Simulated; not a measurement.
Base run

Input (lattice in Å, positions in fractions of it)
```yaml
crystal:
  lattice:
    - [0, 2.4665, 2.4665]
    - [2.4665, 0, 2.4665]
    - [2.4665, 2.4665, 0]
  atoms:
    - { symbol: Tb, position: [-0.004054328, 0.004054328, 0.004054328] }
    - { symbol: "N", position: [0.5, 0.5, 0.5] }
kpoints:
  mp_grid: { grid: [8, 8, 8] }
hamiltonian:
  xc: pbe
  pseudopotentials:
    kind: all_electron
    nuclear_model: point
    lapw: { basis_error: "0.25 meV" }
scf:
  occupations: { method: fermi_dirac, width: 0.1 }
  convergence: { dr2_threshold: "1e-9 eV" }
  max_iter: 300
output:
  forces: true
  stress: true
```

These are results of PBE, all-electron LAPW, point nucleus, not measurements.

It gives a pressure of -4.25 GPa and an rms force of 0.038 eV/Å.

**Question.** What changes with a first-order correction from the scalar-relativistic equation to Dirac's equation for the inner shells Tb 4p, Tb 4d and those below them?

**Answer.** The pressure goes up by 0.02 GPa, the forces move by 0.0 meV/Å (rms).

The k-mesh is modest, so these values aren't fully converged in k. The open f shell is treated without spin here, so this is a model state and not the ground state.
